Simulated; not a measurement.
**Calculated electrostatic potentials at the N nuclei for Ca₂BN₂Cl**

Cell: a structure deposited in the COD whose atoms were relaxed with PBE, the cell held.

Space group Pnma (No. 62); a = 11.6576, b = 3.8910, c = 8.9650 Å.

| site | Wyckoff | site symmetry | x | y | z |
| --- | --- | --- | --- | --- | --- |
| Ca1 | 4c | .m. | 0.6704 | 0.2500 | 0.4500 |
| Ca5 | 4c | .m. | 0.0897 | 0.2500 | 0.6089 |
| B | 4c | .m. | 0.3346 | 0.2500 | 0.8183 |
| N13 | 4c | .m. | 0.2865 | 0.2500 | 0.6829 |
| N17 | 4c | .m. | 0.8780 | 0.2500 | 0.5419 |
| Cl | 4c | .m. | 0.4394 | 0.2500 | 0.3473 |

One atom of each set is listed.

Level of theory: DFT, r2SCAN, plane waves and PAW, scalar-relativistic, 500 eV cutoff, Γ-centred 3×7×3 k-points, Fermi–Dirac smearing 0.02 eV.

The potential at a nucleus is that of all electrons and the other nuclei. A higher potential binds the core electrons more strongly, so differences between sites of one element are the initial-state part of core-level shifts.

Problem. Rank the N sites by the potential at the nucleus, lowest first, and give each against the lowest.
A. N17: 1 B at 1.35 Å; also 4 Ca at 2.40–2.56 Å
B. N13: 1 B at 1.34 Å; also 3 Ca at 2.34–2.39 Å

Solution. B (0.00 V), A (0.32 V).

The largest force is 0.4 eV/Å, so the atoms aren't at the calculated equilibrium and relaxing them would move these values.

Run time: the run behind this (24 atoms in its input) took 2.7 min of wall time on one thread of Arm Neoverse V1, with a peak memory of 1.7 GiB. The command was `dft run input.yaml --threads 1 --pin off --max-ram 3072MiB --backend cpu --events-out ev --progress --plain --runs-dir out`. The host was shared with other jobs. The program was a development build.
